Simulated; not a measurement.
**Thickness series of a Co/BN/Co junction**

Wanted: T(E), the conductance and its decay constant for Co/BN/Co. Both electrodes are Co hcp(0001); the barrier is BN zinc blende(111) (whole bilayers). In the first transport cell, after relaxation, the nearest pair of electrode and barrier is Co–N at 1.96 Å, along the normal, at the lower face and Co–B at 2.44 Å, at a slant, at the upper one. All share a net of side 2.528 Å, which strains the lower electrode by +1.5 % and the barrier by -1.5 %, against typed lattice constants near PBE's. The first steps treat the bulk electrodes alone.

Method: PBE DFT, plane waves, PAW files, in the first sound run; inputs show where later runs differ.

**1. The structure**

The structure is hexagonal, space group P6_3/mmc (No. 194). The conventional cell has a = 2.528 Å, b = 2.528 Å, c = 3.987 Å, α = 90.00°, β = 90.00°, γ = 120.00°. Nearest to Co lie 12 Co at 2.47 to 2.53 Å.

As a file:

```cif
data_structure
_symmetry_space_group_name_H-M 'P 1'
_symmetry_Int_Tables_number 1
_cell_length_a 2.5280
_cell_length_b 2.5280
_cell_length_c 3.9869
_cell_angle_alpha 90.000
_cell_angle_beta 90.000
_cell_angle_gamma 120.000
_cell_volume 22.07
loop_
_atom_site_label
_atom_site_type_symbol
_atom_site_fract_x
_atom_site_fract_y
_atom_site_fract_z
_atom_site_occupancy
Co1 Co 0.00000 0.00000 0.00000 1
Co2 Co 0.33333 0.66667 0.50000 1
```

**2. Layer spacing of the electrode**

The electrode is held to the junction's net and relaxed along the normal; its spacing is used for the ideal lead layers.

input.yaml reads:

```yaml
crystal:
  lattice:
    - [2.528, 0.0, 0.0]
    - [-1.264, 2.1893122208, 0.0]
    - [0.0, 0.0, 3.9869485944]
  atoms:
    - { symbol: Co, position: [0.0, 0.0, 0.0], spin: 1.7 }
    - { symbol: Co, position: [0.3333333333, 0.6666666667, 0.5], spin: 1.7 }
magnetization:
  spin_polarized: true
kpoints:
  mp_grid: { grid: [18, 18, 8] }
scf:
  occupations: { method: fermi_dirac, width: 0.1 }
  max_iter: 150
hamiltonian:
  xc: pbe
relax:
  f_tol: 0.01
  max_steps: 40
  cell: { fix: [a, b, angles] }
```

On the command line:

```console
$ dft run input.yaml --threads 4 --pin off --max-ram 12288MiB --backend cpu --events-out ev --progress --plain --runs-dir out
```

Numbers of over 12 decimals in the logs are rounded to 6 here.

Log:

```text
Engine: dft, aarch64-unknown-linux-gnu
Pseudopotentials: kind: paw
Pseudopotential: Co, paw, valence charge 17, recommended cutoff 420 eV (normal), Co.paw
Functional definition: PBE
  parameter kappa = 0.804
  parameter beta = 0.066725
  exchange = pbe_x(kappa = kappa, mu = beta*pi^2/3)
  correlation = pbe_c(beta = beta)
Crystal: 2 atoms, lattice volume = 22.066 Å³
Basis set: ecut = 420 eV, 439 PW (Γ), exchange–correlation on 36×36×54 points (8 copies of the dense FFT grid, shifted against one another)
Bands: 23, of which v1, the nominal top of the filled ones, is band 17 counted from 1 (16 counted from 0)
Symmetry: 24 space group operations
Space group: P63/mmc (ITA 194), of the structure as read, at distance tolerance 2.8e-5 Å
Magnetic group: BNS 194.263 (UNI 1493), of the structure as read, at distance tolerance 2.8e-5 Å
k-points: 185 of 2592
Non-local potential: Co, projectors of the file, l = 0: 3, l = 1: 2, l = 2: 3, l = 3: 1
PAW form: soft (Blöchl's): semilocal exchange-correlation on the pseudo side does not see the compensation charge
PAW one-centre angular grid: Co, 590 points (default); XC on 64 Gauss nodes
Initial density: superposition of atomic densities (chi_scale 0.1, normalization cell)
Starting moments: Σ|m| = 3.4 μB on 2 of 2 sites
Initial wavefunctions: pseudopotential atomic-orbital guess
Functional: x = pbe(κ = 0.804, μ = 0.219515), c = pbe(β = 0.066725)
SCF iter   1: F=—  HF=-10251.685576 eV  |F-HF|=—  |Δ(HF+E_count)|=         —  Δρ=9.93e-2 (↑3.34e-2 ↓9.93e-2)  dr2=2.23e0  dr2_m=2.25e-1  M=3.258 μB ∫|m|=3.395 μB  β_m=0.30  ethr=3.10e-3  ⟨swp⟩=4.9  Hψ=31150  notcnv=0
Mixer restart at iter 1: flushing history
preconditioner: auto → none  [metal: Δε(μ)=0.008 eV  Ē_g=8.937 eV  σ=0.100 eV  W_gap=0.02  n_scr=8 (ndim 8)  ℏωp=33.5 eV  f_vac=0.000  D(μ)=2.07/eV (n_scr^D=22)  sad-step TF]
SCF iter   2: F=—  HF=-10251.002125 eV  |F-HF|=—  |Δ(HF+E_count)|=   6.83e-1  Δρ=4.47e-2 (↑2.12e-2 ↓4.47e-2)  dr2=1.41e-1  dr2_m=2.06e-1  M=3.305 μB ∫|m|=3.484 μB  β_m=0.37  ethr=3.10e-3  ⟨swp⟩=2.6  Hψ=16150  notcnv=0  defer=37
SCF iter   3: F=—  HF=-10251.640542 eV  |F-HF|=—  |Δ(HF+E_count)|=         —  Δρ=3.15e-2 (↑3.15e-2 ↓2.13e-2)  dr2=1.12e-2  dr2_m=1.38e-1  M=3.364 μB ∫|m|=3.605 μB  β_m=0.37  ethr=4.14e-4  ⟨swp⟩=2.0  Hψ=10669  notcnv=0  defer=37
Mixer restart at iter 3: flushing history
SCF iter   4: F=—  HF=-10251.962788 eV  |F-HF|=—  |Δ(HF+E_count)|=   3.22e-1  Δρ=2.02e-2 (↑2.02e-2 ↓1.05e-2)  dr2=1.08e-2  dr2_m=4.73e-2  M=3.325 μB ∫|m|=3.593 μB  β_m=0.64  ethr=3.29e-5  ⟨swp⟩=2.4  Hψ=16688  notcnv=0  defer=37
SCF iter   5: F=—  HF=-10252.302605 eV  |F-HF|=—  |Δ(HF+E_count)|=   3.40e-1  Δρ=2.21e-3 (↑2.13e-3 ↓2.21e-3)  dr2=1.43e-3  dr2_m=5.16e-4  M=3.244 μB ∫|m|=3.568 μB  β_m=0.82  ethr=3.18e-5  ⟨swp⟩=2.0  Hψ=17555  notcnv=0  defer=37
SCF iter   6: F=—  HF=-10252.320609 eV  |F-HF|=—  |Δ(HF+E_count)|=   1.80e-2  Δρ=5.78e-3 (↑5.48e-3 ↓5.78e-3)  dr2=1.58e-2  dr2_m=5.06e-5  M=3.226 μB ∫|m|=3.562 μB  β_m=0.54  ethr=4.19e-6  ⟨swp⟩=2.0  Hψ=16730  notcnv=0  defer=37  recentre
SCF iter   7: F=—  HF=-10252.319034 eV  |F-HF|=—  |Δ(HF+E_count)|=   1.58e-3  Δρ=9.26e-4 (↑7.93e-4 ↓9.26e-4)  dr2=3.55e-4  dr2_m=3.08e-5  M=3.225 μB ∫|m|=3.562 μB  β_m=0.77  ethr=4.19e-6  ⟨swp⟩=2.0  Hψ=15565  notcnv=0  defer=37
SCF iter   8: F=—  HF=-10252.320704 eV  |F-HF|=—  |Δ(HF+E_count)|=   1.67e-3  Δρ=7.42e-4 (↑4.63e-4 ↓7.42e-4)  dr2=1.88e-4  dr2_m=8.77e-6  M=3.219 μB ∫|m|=3.559 μB  β_m=0.88  ethr=1.05e-6  ⟨swp⟩=2.0  Hψ=11872  notcnv=0  defer=37
SCF iter   9: F=—  HF=-10252.320862 eV  |F-HF|=—  |Δ(HF+E_count)|=   1.57e-4  Δρ=2.22e-5 (↑1.53e-5 ↓2.22e-5)  dr2=1.52e-7  dr2_m=4.23e-9  M=3.217 μB ∫|m|=3.558 μB  β_m=0.84  ethr=5.52e-7  ⟨swp⟩=2.1  Hψ=12140  notcnv=0  defer=37
SCF iter  10: F=—  HF=-10252.320862 eV  |F-HF|=—  |Δ(HF+E_count)|=   3.56e-7  Δρ=8.54e-6 (↑8.54e-6 ↓6.39e-6)  dr2=7.96e-9  dr2_m=8.47e-10  M=3.217 μB ∫|m|=3.558 μB  β_m=0.77  ethr=4.46e-10  ⟨swp⟩=2.3  Hψ=14845  notcnv=0  defer=37
SCF iter  11: F=-10252.320862 eV  HF=-10252.320862 eV  |F-HF|=1.69e-9  |Δ(HF+E_count)|=  1.51e-10  Δρ=3.61e-6 (↑3.61e-6 ↓3.30e-6)  dr2=2.40e-9  dr2_m=1.36e-10  M=3.217 μB ∫|m|=3.558 μB  ethr=2.34e-11  ⟨swp⟩=2.0  Hψ=23144  notcnv=0
SCF 1 converged in 11 iterations: F = -10252.320862 eV  dr2 = 2.40e-9
  greatest PAW one-centre occupation: 1.001 electrons in one spin orbital (limit 2), on the Co atom at site 1 (counted from 0), in its partial waves of l = 1
relax step   1: F+E_penalty+E_count = -10252.32086189 eV  Δ(F+E_penalty+E_count) = +0.000e0 eV  max|allowed force component| = 2.082e-17 eV/Å  Δτ_max = 0.0000 Å  P = -3.079 GPa  Ω = 22.066 Å³  fix = [a, b, alpha, beta, gamma]  reactions: a -5.512, b -5.512 GPa  (11 SCF iters, dr2 threshold 1.00e-7 eV, accepted)
Crystal: 2 atoms, lattice volume = 22.112 Å³
Initial density: handed on by an earlier stage of this run
Starting moments: Σ|m| = 3.4 μB on 2 of 2 sites; this step starts from the density that it was given
Initial wavefunctions: those handed on with the density
iter 1 solved again at ethr=2.14e-7 eV; its pass at ethr=3.10e-3 eV (dr2=7.28e-5 eV) is discarded
SCF iter   1: F=—  HF=-10252.321213 eV  |F-HF|=—  |Δ(HF+E_count)|=         —  Δρ=5.59e-4 (↑5.59e-4 ↓2.97e-4)  dr2=9.05e-5  dr2_m=7.36e-6  M=3.219 μB ∫|m|=3.562 μB  β_m=0.65  ethr=2.14e-7  ⟨swp⟩=2.0  Hψ=39964  notcnv=0
preconditioner: auto → none  [metal: Δε(μ)=0.019 eV  Ē_g=9.341 eV  σ=0.100 eV  W_gap=0.05  n_scr=2 (ndim 8)  ℏωp=33.5 eV  f_vac=0.000  D(μ)=1.80/eV (n_scr^D=22)]
SCF iter   2: F=—  HF=-10252.321210 eV  |F-HF|=—  |Δ(HF+E_count)|=   2.79e-6  Δρ=5.89e-4 (↑5.89e-4 ↓5.31e-4)  dr2=1.33e-4  dr2_m=5.12e-7  M=3.219 μB ∫|m|=3.562 μB  β_m=0.29  ethr=2.14e-7  ⟨swp⟩=2.0  Hψ=15139  notcnv=0
SCF iter   3: F=—  HF=-10252.321181 eV  |F-HF|=—  |Δ(HF+E_count)|=   2.91e-5  Δρ=1.61e-4 (↑5.88e-5 ↓1.61e-4)  dr2=2.52e-6  dr2_m=1.40e-6  M=3.219 μB ∫|m|=3.562 μB  β_m=0.65  ethr=2.14e-7  ⟨swp⟩=2.6  Hψ=14550  notcnv=0
SCF iter   4: F=—  HF=-10252.321200 eV  |F-HF|=—  |Δ(HF+E_count)|=   1.93e-5  Δρ=8.57e-5 (↑2.01e-5 ↓8.57e-5)  dr2=1.33e-6  dr2_m=3.53e-7  M=3.220 μB ∫|m|=3.563 μB  β_m=0.83  ethr=7.40e-9  ⟨swp⟩=2.0  Hψ=14916  notcnv=0
SCF iter   5: F=—  HF=-10252.321204 eV  |F-HF|=—  |Δ(HF+E_count)|=   4.19e-6  Δρ=1.05e-5 (↑1.02e-5 ↓1.05e-5)  dr2=9.48e-9  dr2_m=1.49e-8  M=3.221 μB ∫|m|=3.564 μB  β_m=0.88  ethr=3.91e-9  ⟨swp⟩=2.0  Hψ=14917  notcnv=0
SCF iter   6: F=-10252.321204 eV  HF=-10252.321204 eV  |F-HF|=2.48e-8  |Δ(HF+E_count)|=   1.24e-8  Δρ=8.65e-6 (↑8.65e-6 ↓7.44e-6)  dr2=3.09e-8  dr2_m=3.80e-10  M=3.221 μB ∫|m|=3.564 μB  ethr=2.79e-11  ⟨swp⟩=1.1  Hψ=24989  notcnv=0
SCF 2 converged in 6 iterations: F = -10252.321204 eV  dr2 = 3.09e-8
relax step   2: F+E_penalty+E_count = -10252.32120416 eV  Δ(F+E_penalty+E_count) = -3.423e-4 eV  max|allowed force component| = 2.776e-17 eV/Å  Δτ_max = 0.0000 Å  P = -3.511 GPa  Ω = 22.112 Å³  energy of the carried Pulay correction = -5.163e-5 eV  fix = [a, b, alpha, beta, gamma]  reactions: a -5.744, b -5.744 GPa  (6 SCF iters, dr2 threshold 2.00e-7 eV, accepted)
Crystal: 2 atoms, lattice volume = 22.165 Å³
iter 1 solved again at ethr=2.83e-7 eV; its pass at ethr=3.10e-3 eV (dr2=9.62e-5 eV) is discarded
SCF iter   1: F=—  HF=-10252.321316 eV  |F-HF|=—  |Δ(HF+E_count)|=         —  Δρ=6.43e-4 (↑6.43e-4 ↓3.42e-4)  dr2=1.20e-4  dr2_m=9.52e-6  M=3.224 μB ∫|m|=3.568 μB  β_m=0.65  ethr=2.83e-7  ⟨swp⟩=2.0  Hψ=39964  notcnv=0
preconditioner: auto → none  [metal: Δε(μ)=0.003 eV  Ē_g=9.325 eV  σ=0.100 eV  W_gap=0.01  n_scr=2 (ndim 8)  ℏωp=33.5 eV  f_vac=0.000  D(μ)=1.81/eV (n_scr^D=22)]
SCF iter   2: F=—  HF=-10252.321312 eV  |F-HF|=—  |Δ(HF+E_count)|=   4.06e-6  Δρ=6.74e-4 (↑6.74e-4 ↓6.08e-4)  dr2=1.75e-4  dr2_m=6.65e-7  M=3.223 μB ∫|m|=3.567 μB  β_m=0.29  ethr=2.83e-7  ⟨swp⟩=2.0  Hψ=15142  notcnv=0
SCF iter   3: F=—  HF=-10252.321274 eV  |F-HF|=—  |Δ(HF+E_count)|=   3.86e-5  Δρ=1.82e-4 (↑6.63e-5 ↓1.82e-4)  dr2=3.24e-6  dr2_m=1.79e-6  M=3.224 μB ∫|m|=3.568 μB  β_m=0.65  ethr=2.83e-7  ⟨swp⟩=2.6  Hψ=14531  notcnv=0
SCF iter   4: F=—  HF=-10252.321298 eV  |F-HF|=—  |Δ(HF+E_count)|=   2.43e-5  Δρ=9.65e-5 (↑2.28e-5 ↓9.65e-5)  dr2=1.65e-6  dr2_m=4.69e-7  M=3.225 μB ∫|m|=3.569 μB  β_m=0.83  ethr=9.53e-9  ⟨swp⟩=2.0  Hψ=14910  notcnv=0
SCF iter   5: F=—  HF=-10252.321303 eV  |F-HF|=—  |Δ(HF+E_count)|=   5.36e-6  Δρ=1.19e-5 (↑1.11e-5 ↓1.19e-5)  dr2=1.36e-8  dr2_m=1.69e-8  M=3.226 μB ∫|m|=3.569 μB  β_m=0.87  ethr=4.85e-9  ⟨swp⟩=2.0  Hψ=14917  notcnv=0
SCF iter   6: F=-10252.321303 eV  HF=-10252.321303 eV  |F-HF|=2.78e-8  |Δ(HF+E_count)|=   1.43e-8  Δρ=9.25e-6 (↑9.25e-6 ↓7.88e-6)  dr2=3.52e-8  dr2_m=5.47e-10  M=3.226 μB ∫|m|=3.569 μB  ethr=4.01e-11  ⟨swp⟩=1.1  Hψ=24932  notcnv=0
SCF 3 converged in 6 iterations: F = -10252.321303 eV  dr2 = 3.52e-8
relax step   3: F+E_penalty+E_count = -10252.32130339 eV  Δ(F+E_penalty+E_count) = -9.923e-5 eV  max|allowed force component| = 1.850e-17 eV/Å  Δτ_max = 0.0000 Å  P = -3.999 GPa  Ω = 22.165 Å³  energy of the carried Pulay correction = -1.105e-4 eV  fix = [a, b, alpha, beta, gamma]  reactions: a -6.005, b -6.005 GPa  (6 SCF iters, dr2 threshold 2.00e-7 eV, accepted)
Initial wavefunctions: pseudopotential atomic-orbital guess (no wavefunctions were taken with the density)
iter 1 solved again at ethr=5.46e-9 eV; its pass at ethr=3.10e-3 eV (dr2=1.86e-6 eV) is discarded
SCF iter   1: F=—  HF=-10252.321417 eV  |F-HF|=—  |Δ(HF+E_count)|=         —  Δρ=2.38e-5 (↑1.73e-5 ↓2.38e-5)  dr2=6.82e-8  dr2_m=1.18e-8  M=3.226 μB ∫|m|=3.569 μB  β_m=0.65  ethr=5.46e-9  ⟨swp⟩=3.8  Hψ=59112  notcnv=0
preconditioner: auto → none  [metal: Δε(μ)=0.013 eV  Ē_g=9.323 eV  σ=0.100 eV  W_gap=0.03  n_scr=2 (ndim 8)  ℏωp=33.5 eV  f_vac=0.000  D(μ)=1.81/eV (n_scr^D=22)]
SCF iter   2: F=—  HF=-10252.321417 eV  |F-HF|=—  |Δ(HF+E_count)|=   6.32e-9  Δρ=5.66e-6 (↑5.66e-6 ↓5.05e-6)  dr2=3.10e-9  dr2_m=2.64e-9  M=3.226 μB ∫|m|=3.569 μB  β_m=0.58  ethr=2.01e-10  ⟨swp⟩=1.9  Hψ=11938  notcnv=0
SCF iter   3: F=—  HF=-10252.321417 eV  |F-HF|=—  |Δ(HF+E_count)|=   2.47e-8  Δρ=5.54e-6 (↑5.54e-6 ↓3.65e-6)  dr2=6.64e-9  dr2_m=4.09e-10  M=3.226 μB ∫|m|=3.569 μB  β_m=0.49  ethr=9.12e-12  ⟨swp⟩=2.0  Hψ=15207  notcnv=0
SCF iter   4: F=—  HF=-10252.321417 eV  |F-HF|=—  |Δ(HF+E_count)|=   1.93e-9  Δρ=1.98e-6 (↑1.03e-6 ↓1.98e-6)  dr2=1.25e-9  dr2_m=1.20e-10  M=3.226 μB ∫|m|=3.569 μB  β_m=0.74  ethr=9.12e-12  ⟨swp⟩=2.0  Hψ=14910  notcnv=0
SCF iter   5: F=—  HF=-10252.321417 eV  |F-HF|=—  |Δ(HF+E_count)|=   6.75e-9  Δρ=1.20e-6 (↑3.07e-7 ↓1.20e-6)  dr2=2.63e-10  dr2_m=7.65e-11  M=3.226 μB ∫|m|=3.569 μB  β_m=0.87  ethr=3.68e-12  ⟨swp⟩=2.5  Hψ=14547  notcnv=0
SCF iter   6: F=—  HF=-10252.321417 eV  |F-HF|=—  |Δ(HF+E_count)|=   1.75e-9  Δρ=1.55e-7 (↑1.55e-7 ↓1.31e-7)  dr2=3.43e-13  dr2_m=3.97e-12  M=3.226 μB ∫|m|=3.569 μB  β_m=0.90  ethr=1.00e-12  ⟨swp⟩=2.0  Hψ=14924  notcnv=0
SCF iter   7: F=-10252.321417 eV  HF=-10252.321417 eV  |F-HF|=3.64e-12  |Δ(HF+E_count)|=  7.28e-12  Δρ=3.85e-8 (↑3.85e-8 ↓3.84e-8)  dr2=8.08e-13  dr2_m=1.19e-14  M=3.226 μB ∫|m|=3.569 μB  ethr=1.00e-12  ⟨swp⟩=3.9  Hψ=32898  notcnv=0
SCF 4 converged in 7 iterations: F = -10252.321417 eV  dr2 = 8.08e-13
relax step   4: F+E_penalty+E_count = -10252.32141738 eV  Δ(F+E_penalty+E_count) = -1.140e-4 eV  max|allowed force component| = 9.252e-18 eV/Å  Δτ_max = 0.0000 Å  P = -3.992 GPa  Ω = 22.165 Å³  fix = [a, b, alpha, beta, gamma]  reactions: a -6.002, b -6.002 GPa  stress off target by 2.75e-2 GPa on what of the cell is left free  SCF on the basis re-selected at this cell (its energy is not comparable with the rows above)  (7 SCF iters)
basis re-selected at this cell: Δ(F+E_penalty+E_count) = -1.140e-4 eV, ΔP = +0.007 GPa vs the last step (what re-selecting the basis moved, of the pressure what is left beyond the Pulay correction that the steps carried, after the strain that the cell walked since its last selection, with what the two solves' SCF thresholds leave and, on support functions, any second-order correction that the steps lacked; it is no m [...]
SCF converged after 7 iterations
Magnetization: 3.2258 μB (18.6129 up, 15.3871 down)
Absolute magnetization: 3.5705 μB (∫|ρ↑−ρ↓|, with the PAW one-centre terms)
Spin contamination: 0.0598 ħ² per cell (⟨S²⟩ above its minimum at these occupations)
Per-site moments (μB) at R_I (Å): [(1.692399, 1.022122), (1.692399, 1.022122)]
Free energy (F): -10252.321417 eV
Harris-Foulkes:  -10252.321417 eV  (|F-HF|=3.64e-12)
Internal energy: -10252.260116 eV  (E = F + TS)
E sigma→0 (E₀):  -10252.290766 eV
Entropy (-TS):   -0.061302 eV (-30.651 meV/atom)
Fermi energy:    18.224242 eV
--- Per-component energies (eV) ---
  E_band       = -502.758404
  E_kinetic    = 906.041630
  E_local      = -5727.028719  (includes V_loc(G=0)·N_el)
  E_nonlocal   = 908.487072
  E_hartree    = 2398.195007
  E_xc         = -317.543270
  E_vxc        = -409.735339  (∫ρ·V_xc dr)
  E_paw        = -3030.268459  (= ΣΔE_a)
  E_vpaw       = -976.913300  (= ΣTr[D̂ρ^β])
  E_aug_tail   = 0.000151  (compensation charges beyond the density's cutoff)
  E_ewald      = -5390.143527
  E_smearing   = -0.061302  (= −TS)
  E_closure    = 0.000000  (closes the sum)
  Σ components = -10252.321417   (vs F -10252.321417, Δ=0.00e0)
--- Forces (eV/Å), atoms counted from 1 ---
  atom   1  Co     0.00000000     0.00000000     0.00000000
  atom   2  Co     0.00000000    -0.00000000     0.00000000
  max |Σ_I F_I| component: 1.62e-17 eV/Å
--- Stress (GPa, compression-positive) ---
       -6.001716       0.000000       0.000000
        0.000000      -6.001716       0.000000
        0.000000       0.000000       0.027513
  P = ⅓ Tr σ = -3.9920 GPa (-39.920 kbar)
--- Relaxed structure (3 steps of the walk, 3 accepted, 1 SCFs on fresh bases) ---
  F+E_penalty+E_count = -10252.32141738 eV   max|allowed force component| = 9.252e-18 eV/Å   (the final SCF, on the basis selected at the relaxed cell)
  cell:  # Å, volume = 22.1649 Å³
    - [2.528000, 0, 0.0]
    - [-1.264000, 2.189312, 0.0]
    - [0.0, 0.0, 4.004793]
  atoms:
    - { symbol: Co, position: [9.251858539620026e-18, -5.0885221963063406e-17, 0.0] }
    - { symbol: Co, position: [0.333333, 0.666667, 0.5] }
```

Wall time 13 s (4 threads of Arm Neoverse V1, shared host); peak memory 0.44 GiB; 45 s of CPU time.

The steps of the relaxation:

| step | energy less that of the first step (eV) | largest force component (eV/Å) | pressure (GPa) | volume (Å³) |
| --- | --- | --- | --- | --- |
| 1 | 0.0000 | 0.0000 | -3.08 | 22.07 |
| 2 | -0.0003 | 0.0000 | -3.51 | 22.11 |
| 3 | -0.0004 | 0.0000 | -4.00 | 22.16 |
| 4* | -0.0006 | 0.0000 | -3.99 | 22.16 |

Relaxation steps marked * repeat the geometry before them on a plane-wave basis chosen anew for their cell, so energy and pressure can jump there.

Forces are held to the 24 operations that the run works with; a distortion that breaks them can't arise in this run.

| conventional cell, symmetrised | before | after | change |
| --- | --- | --- | --- |
| a (Å) | 2.528 | 2.528 | +0.0 % |
| b (Å) | 2.528 | 2.528 | +0.0 % |
| c (Å) | 3.987 | 4.005 | +0.4 % |
| volume (Å³/atom) | 11.03 | 11.08 | +0.4 % |

Final coordinates:

```xyz
2
Lattice="2.5280 0.0000 0.0000 -1.2640 2.1893 0.0000 0.0000 0.0000 4.0048" Properties=species:S:1:pos:R:3 pbc="T T T"
Co    0.0000    0.0000    0.0000
Co    0.0000    1.4595    2.0024
```

This step gave:

- free energy: -10252.3214 eV
- Fermi energy: 18.22 eV
- magnetization: 3.226 μB
- absolute magnetization: 3.571 μB
- pressure: -3.992 GPa

(Continued in part 2 of 9.)

[Logs are printed without paths, hosts, clocks, repeated set-up lines and the standing remarks that a program may print on its own settings, such as how far it seeks lower states.]

[Hosts, paths, dates, database ids (printed as entryN), source tags and the programs' standing remarks are cut or masked in the printed files.]
